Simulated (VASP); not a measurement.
Input of a VASP 6.6.1 run:

The input INCAR:

```
PREC = Accurate
ENCUT = 520
EDIFF = 1E-7
ISMEAR = -1
SIGMA = 0.05
LREAL = False
LASPH = True
NELM = 60
ALGO = Normal
ISIF = 2
LWAVE = False
LCHARG = False
GGA = PE
NBANDS = 11
```

File KPOINTS:

```
regular mesh
0
Gamma
  10 10 10
```

POSCAR

```
SiC
1.0
    0.0000000000      2.4175119100      2.4175119100
    2.4175119100      0.0000000000      2.4175119100
    2.4175119100      2.4175119100      0.0000000000
Si C
1 1
Direct
    0.0000000000      0.0000000000      0.0000000000
    0.5000000000      0.5000000000      0.5000000000
```

Potentials or basis: VASP PAW PBE potentials, release 64 (Si, C).

Run with:

```bash
$ cat potpaw_PBE.64/Si/POTCAR potpaw_PBE.64/C/POTCAR > POTCAR
$ mpirun -np 1 vasp_std > vasp.out
```

Q: What does it give for the band gap on the k mesh?

A: None (metal or under the smearing width).

Q: What does it give for the pressure?

A: -38.3 GPa.

Caveat: the pressure on the cell as given is tens of GPa.

Time and hardware: the PBE single point behind this (2 atoms in its input) took 9.3 s (wall time) on one MPI rank of Intel Xeon Platinum 8488C (Sapphire Rapids). The host was shared with other jobs, which can slow a run.
